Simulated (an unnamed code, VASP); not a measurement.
# WS2 (2H-WS2 monolayer) in two plane-wave programs, part 2 of 2

Aim: how closely do two programs agree when they are given the same cell, functional and k mesh? Of the first pair: The structure shown is the start of the unnamed-code relaxation below; VASP solves that cell, so the two are compared at the walk's first step.

VASP 6.6.1 and the unnamed code.

So far: Starting point; the unnamed code: relaxation, LDA; VASP: single point, LDA, start cell, pair 1.

**3. VASP: single point, LDA, start cell, pair 1 (continued)**

Level of this step: LDA, no spin polarisation; plane waves and PAW (S, W) (VASP).

Numbers of over 12 decimals in the logs are rounded to 6 here.

From OUTCAR (step 3):

```text
ion  position               nearest neighbor table
   1  0.333  0.667  0.293-   3 2.53   3 2.53   3 2.53
   2  0.333  0.667  0.406-   3 2.53   3 2.53   3 2.53
   3  0.000  0.000  0.349-   1 2.53   2 2.53   1 2.53   2 2.53   1 2.53   2 2.53

  LATTYP: Found a hexagonal cell.
 ALAT       =     3.1800000000
 C/A-ratio  =     9.6702012579

 Subroutine GETGRP returns: Found 12 space group operations
 (whereof  6 operations were pure point group operations)

The static configuration has the point symmetry C_3v.
 The point group associated with its full space group is D_3h.

 Found     19 irreducible k-points:

   k-points           NKPTS =     19   k-points in BZ     NKDIM =     19   number of bands    NBANDS=     15

   dimension x,y,z NGX =    24 NGY =   24 NGZ =  240
   dimension x,y,z NGXF=    48 NGYF=   48 NGZF=  480

   ENCUT  =  520.0 eV  38.22 Ry    6.18 a.u.   5.91  5.91 57.18*2*pi/ulx,y,z

   NELECT =      18.0000    total number of electrons

 k-points in reciprocal lattice and weights: Automatic mesh
   0.00000000  0.00000000  0.00000000       0.007
   0.08333333  0.00000000  0.00000000       0.042
   0.16666667 -0.00000000  0.00000000       0.042
   0.25000000 -0.00000000  0.00000000       0.042
   0.33333333  0.00000000  0.00000000       0.042
   0.41666667  0.00000000  0.00000000       0.042
   0.50000000 -0.00000000  0.00000000       0.021
   0.08333333  0.08333333  0.00000000       0.042
   0.16666667  0.08333333  0.00000000       0.083
[...]
0.33333333  0.25000000  0.00000000       0.083
   0.33333333  0.33333333  0.00000000       0.014

 dipolmoment           0.000000      0.000000      0.000003 electrons x Angstroem

 average (electrostatic) potential at core
       1 -95.3514       2 -95.3514       3 -49.8441

 E-fermi :  -2.8552

 k-point     1 :       0.0000    0.0000    0.0000
  band No.  band energies     occupation
    ...
      5      -5.5158      2.00000
      6      -5.5158      2.00000
      7      -4.4528      2.00000
      8      -4.4528      2.00000
      9      -4.2184      2.00000
     10      -0.9860      0.00000
     11      -0.9860      0.00000
     12      -0.7842      0.00000
     13      -0.7842      0.00000
     14       1.2375      0.00000
    ...

 k-point     2 :       0.0833    0.0000    0.0000
  band No.  band energies     occupation
    ...
      5      -5.8278      2.00000
      6      -5.4085      2.00000
      7      -4.6303      2.00000
      8      -4.5501      2.00000
      9      -4.2156      2.00000
     10      -1.3131      0.00000
     11      -1.0685      0.00000
     12      -0.9214      0.00000
     13      -0.6249      0.00000
     14       1.5564      0.00000
    ...

 k-point     3 :       0.1667   -0.0000    0.0000
  band No.  band energies     occupation
    ...
      5      -6.5210      2.00000
      6      -5.1205      2.00000
      7      -5.0418      2.00000
      8      -4.9065      2.00000
      9      -4.2946      2.00000
     10      -1.8059      0.00000
     11      -1.2356      0.00000
     12      -0.9945      0.00000
     13      -0.2824      0.00000
     14       2.0713      0.00000
    ...

  Total       -5.2538929     -5.2538938    -11.1403443      0.0000000      0.0000000      0.0000000
  in kB      -31.2567819    -31.2567869    -66.2768192      0.0000000      0.0000000      0.0000000
  external PRESSURE =     -42.9301293 kB  Pullay stress =       0.0000000 kB

  energy-cutoff  :      520.00
  volume of cell :      269.31
      direct lattice vectors                 reciprocal lattice vectors
     3.180000000  0.000000000  0.000000000     0.314465409  0.181556674  0.000000000
    -1.590000000  2.753961000  0.000000000     0.000000000  0.363113348  0.000000000
     0.000000000  0.000000000 30.751240000     0.000000000  0.000000000  0.032519014

 POSITION                                       TOTAL-FORCE (eV/Angst)
 -----------------------------------------------------------------------------------
     -0.00000      1.83597      9.00000         0.000000     -0.000000      3.198671
     -0.00000      1.83597     12.47562         0.000000     -0.000000     -3.198671
      0.00000      0.00000     10.73781        -0.000000      0.000000     -0.000000
 -----------------------------------------------------------------------------------
    total drift:                                0.000000     -0.000001      0.000040

  FREE ENERGIE OF THE ION-ELECTRON SYSTEM (eV)
  ---------------------------------------------------
  free  energy   TOTEN  =       -25.5049945524 eV

  energy  without entropy=      -25.5049944641  energy(sigma->0) =      -25.50499451

 vacuum level on the upper side and lower side of the slab         2.275         2.275

 total charge
# of ion       s       p       d       tot
------------------------------------------
    1        1.363   2.272   0.000   3.635
    2        1.363   2.272   0.000   3.635
    3        0.508   0.583   4.015   5.107
--------------------------------------------------
tot          3.235   5.128   4.015  12.378

[... 3 further parts left out ...]
```

This run has no spin polarisation, so a moment on W, if there is one, isn't seen. The data set W keeps the semicore shell frozen, which is cheaper and a little less accurate.

**4. Side by side**

Known differences besides the potentials themselves: the unnamed code cuts the interaction across the vacuum, VASP repeats the sheet with a dipole correction (LDIPOL); the data sets hold 26 valence electrons in the unnamed code (on its default PAW (the set named soft_2) files) and 18 in VASP; the cutoff is 420 eV in the unnamed code and 520 eV in VASP; VASP's log shows a relativistic correction to its local exchange, the unnamed code's none. Total energies have different zeros and are not compared.

Forces (eV/Å; atoms numbered as in POSCAR):

| atom | unnamed code x, y, z | VASP x, y, z |
| --- | --- | --- |
| S1 | 0.000, 0.000, 3.131 | 0.000, 0.000, 3.199 |
| S2 | 0.000, 0.000, -3.131 | 0.000, 0.000, -3.199 |
| W3 | 0.000, 0.000, 0.000 | 0.000, 0.000, 0.000 |

The forces differ by 32 meV/Å r.m.s., which is 2.1 % of the r.m.s. force of 1.508 eV/Å (both taken over all components). Where the cell holds vacuum, a pressure given here is an average over it and none of the material.

**5. The unnamed code: relaxation, LDA**

This run makes the geometry at which the two programs are then compared.

The structure compared here is the end of the unnamed-code relaxation.

This is the run of step 2 again, met here at its other cell.

**6. VASP: single point, LDA, relaxed cell, pair 2**

The same cell, functional (in two slightly different forms), mesh and smearing now go to VASP, with its own data sets.

File INCAR:

```
SYSTEM = WS2
PREC = Accurate
ENCUT = 520
EDIFF = 1E-06
NELM = 120
ISMEAR = -1
SIGMA = 0.05
LREAL = .FALSE.
ALGO = Normal
GGA = PW92
NBANDS = 15
LASPH = .TRUE.
LORBIT = 11
LWAVE = .FALSE.
LCHARG = .FALSE.
ISIF = 2
LDIPOL = .TRUE.
IDIPOL = 3
DIPOL = 0.5 0.5 0.349
LVHAR = .TRUE.
GGA_COMPAT = .FALSE.
EFERMI = MIDGAP
NELMDL = -8
```

File POSCAR:

```
WS2
1.0
    3.1253296119      0.0000000000      0.0000000000
   -1.5626648059      2.7066148391      0.0000000000
    0.0000000000      0.0000000000     30.7512404653
S W
2 1
Direct
    0.3333333333      0.6666666667      0.2984381109
    0.3333333333      0.6666666667      0.3999278707
    0.0000000000      0.0000000000      0.3491829908
```

File KPOINTS:

```
Automatic mesh
0
Gamma
12 12 1
0 0 0
```

The projector-augmented-wave data sets are S and W (LDA family, release 64).

Launch:

```sh
$ mpirun -np 1 vasp_std
```

The log of the run:

```text
[banner, memory and clock lines left out]
running    1 mpi-ranks, on    1 nodes
[...]
[... a notice as in an earlier step ...]

 LDA part: xc-table for (Slater(with rela. corr.)+PW92), standard interpolation
 POSCAR, INCAR and KPOINTS ok, starting setup
[...]
entering main loop
       N       E                     dE             d eps       ncg     rms          rms(c)
DAV:   1     0.139432131738E+03    0.13943E+03   -0.57368E+03   578   0.847E+02
DAV:   2    -0.901838597583E+01   -0.14845E+03   -0.13730E+03   977   0.160E+02
DAV:   3    -0.272446619219E+02   -0.18226E+02   -0.18100E+02   794   0.719E+01
DAV:   4    -0.275958902263E+02   -0.35123E+00   -0.35020E+00   752   0.127E+01
[...]
DAV:  24    -0.262337150623E+02   -0.17515E-05   -0.46448E-08   572   0.594E-04    0.120E-04
DAV:  25    -0.262337162949E+02   -0.12326E-05   -0.26223E-08   565   0.419E-04    0.154E-04
DAV:  26    -0.262337167208E+02   -0.42584E-06   -0.62469E-09   544   0.278E-04
   1 F= -.26233717E+02 E0= -.26233717E+02  d E =-.232842E-09
```

Hardware: 1 MPI rank of AMD EPYC 7R43 (Zen 3), shared host.

OUTCAR, selected parts (step 6):

```text
  Total       -0.1120608     -0.1120608     -0.0749515     -0.0000000      0.0000000      0.0000000
  in kB       -0.6902071     -0.6902071     -0.4616430     -0.0000000      0.0000000      0.0000000
  external PRESSURE =      -0.6140191 kB  Pullay stress =       0.0000000 kB

 POSITION                                       TOTAL-FORCE (eV/Angst)
 -----------------------------------------------------------------------------------
     -0.00000      1.80441      9.17734        -0.000000     -0.000000      0.015992
     -0.00000      1.80441     12.29828         0.000000     -0.000000     -0.015992
      0.00000      0.00000     10.73781         0.000000      0.000000      0.000000
 -----------------------------------------------------------------------------------
    total drift:                                0.000000     -0.000000      0.000031

  FREE ENERGIE OF THE ION-ELECTRON SYSTEM (eV)
  ---------------------------------------------------
  free  energy   TOTEN  =       -26.2337167208 eV

  energy  without entropy=      -26.2337167205  energy(sigma->0) =      -26.23371672

[... 1 part as in an earlier step ...]

[... 2 further parts left out ...]
[key lines of the parts left out:]
E-fermi :  -2.5920
```

**7. Side by side**

What differs besides the data sets and the points named for the pairs above, as far as they apply: the data sets hold 26 valence electrons in the unnamed code (on its default PAW (the set named soft_2) files) and 18 in VASP. Total energies have different zeros and are not compared.

The two programs side by side:

```
              quantity  unnamed  VASP  difference
gap on the k mesh (eV)   1.987  1.996      -0.009
```

The largest component of a force difference here is 18 meV/Å. A gap on the mesh is an upper bound, since the band edges may lie between its points; neither run holds spin-orbit coupling, which can move the band edges of a compound of W. Where the cell holds vacuum, a pressure given here is an average over it and none of the material.

**8. Outcome**

| Property | Result |
| --- | --- |
| r.m.s. force difference (single point, LDA, start cell, pair 1) | 2.1 % of the r.m.s. force |
| difference in gap on the k mesh (single point, LDA, relaxed cell, pair 2) | -0.0088 eV |
| r.m.s. force difference (single point, LDA, relaxed cell, pair 2) | 8.3 meV/Å |

The r.m.s. force difference is 2.1 % of the r.m.s. force (single point, LDA, start cell, pair 1), within the 3 % picked in this series as the mark of a large difference. The data sets hold unlike numbers of valence electrons (26 in the unnamed code and 18 in VASP), so part of the differences may come from the potentials. Such differences can come from data sets, numerical settings and the points named under the comparisons, not from the functional's error against experiment.

[Lines on the potential files, build, host, timing and source positions are cut from VASP's logs without a mark.]

[Logs are printed without paths, hosts, clocks, repeated set-up lines and the standing remarks that a program may print on its own settings, such as how far it seeks lower states.]

[Hosts, paths, dates, database ids (printed as entryN), source tags and the programs' standing remarks are cut or masked in the printed files.]

[VASP runs that did not converge can be left out without a line of their own.]
